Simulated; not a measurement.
An input (plane waves, PAW) for LaOF (PbFCl-type structure) that has something wrong with it:

```yaml
crystal:
  lattice:
    - [4.0396667571, 0.0, 0.0]
    - [0.0, 4.0396667571, 0.0]
    - [0.0, 0.0, 6.0215411044]
  atoms:
    - { symbol: La, position: [0.5, 0.0, 0.2051119101] }
    - { symbol: La, position: [0.0, 0.5, 0.7948880899] }
    - { symbol: O, position: [0.0, 0.0, 0.0] }
    - { symbol: O, position: [0.5, 0.5, 0.0] }
    - { symbol: F, position: [0.5, 0.0, 0.6081857508] }
    - { symbol: F, position: [0.0, 0.5, 0.3918142492] }
basis:
  ecutwfc: 420
  ecutrho_ratio: 1
kpoints:
  mp_grid: { grid: [8, 8, 4] }
hamiltonian:
  xc: pbe
scf:
  occupations: { method: gaussian, width: 0.05 }
  max_iter: 80
output:
  forces: true
  stress: true
```

Launched as:
```sh
dft run input.yaml --threads 4 --pin off --max-ram 8192MiB --backend cpu --events-out ev --progress --plain --runs-dir out
```

Q: What is wrong with it?

A: A density cutoff of only 1 times the waves' cutoff, where the density, a product of two waves, needs 4 times. Against the sound input: basis.ecutrho_ratio: 4 → 1 (the cap on iterations is only a precaution).

What the program printed:

```
Warning: basis.ecutrho_ratio = 1 (ecutrho = 420 eV) is below the records' recommended 1680 eV
```

SCF trace (energy estimate counted from the last row):
| iteration | ΔE (eV) | density residual (eV) |
| --- | --- | --- |
| 1 | -0.008 | 3.16e-2 |
| 2 | -0.007 | 4.02e-3 |
| 3 | -0.007 | 8.16e-4 |
| 4 | -0.008 | 1.15e-4 |
| 5 | -0.008 | 2.04e-5 |
| 6 | -1.0e-05 | 9.70e-5 |
| 7 | -3.0e-06 | 4.83e-5 |
| 8 | -1.0e-06 | 2.97e-6 |
| 9 | 0.000 | 6.33e-7 |
| 10 | 0.000 | 3.53e-8 |

```
SCF 1 converged in 10 iterations: F = -15264.788449 eV  dr2 = 3.53e-8
SCF converged after 10 iterations
Free energy (F): -15264.788449 eV
E sigma→0 (E₀):  -15264.788449 eV
Fermi energy:    9.853541 eV
--- Forces (eV/Å), atoms counted from 1 ---
  atom   1  La     0.00000000     0.00000000    -0.07446998
  atom   2  La     0.00000000     0.00000000     0.07446998
  atom   3  O      0.00000000     0.00000000     0.00000000
  atom   4  O      0.00000000     0.00000000     0.00000000
  atom   5  F      0.00000000     0.00000000     0.02923235
  atom   6  F      0.00000000     0.00000000    -0.02923235
--- Stress (GPa, compression-positive) ---
       -1.826250       0.000000       0.000000
        0.000000      -1.826250       0.000000
        0.000000       0.000000      -2.807596
  P = ⅓ Tr σ = -2.1534 GPa (-21.534 kbar)
settings of this run that can trade accuracy for cost: basis.ecutrho_ratio < 4. Do not mix this run's numbers with those of runs without the same settings; the input reference describes each key
```

The run converged all the same; its warnings (cutoff below recommended) point to the fault. Its energy lies -150 meV/atom from the sound one. Cost: 5.4 s on 4 threads of Arm Neoverse N1, with other jobs on the host, peak memory 0.47 GiB. The run before the change (PBE, 420 eV, 8×8×4 mesh) gave:

| run | P (GPa) | gap on the mesh (eV) | cell moment (μB) | largest force component (eV/Å) |
| --- | --- | --- | --- | --- |
| sound | 0.0 | 4.41 | – | 0.001 |
| spoiled | -2.2 | 4.36 | – | 0.074 |

The Crystallography Open Database holds a cell of this formula and space group, from which this one stands far in volume, proportions or bonds. The database's entry of this formula in the relaxed cell's space group, P4/nmm, has axes of 4.085 × 4.085 × 5.830 Å and 16.21 Å³/atom (2015), the relaxed one 4.040 × 4.040 × 6.022 Å and 16.38.

Of that run: Semilocal functionals underestimate band gaps, commonly by a third or more.
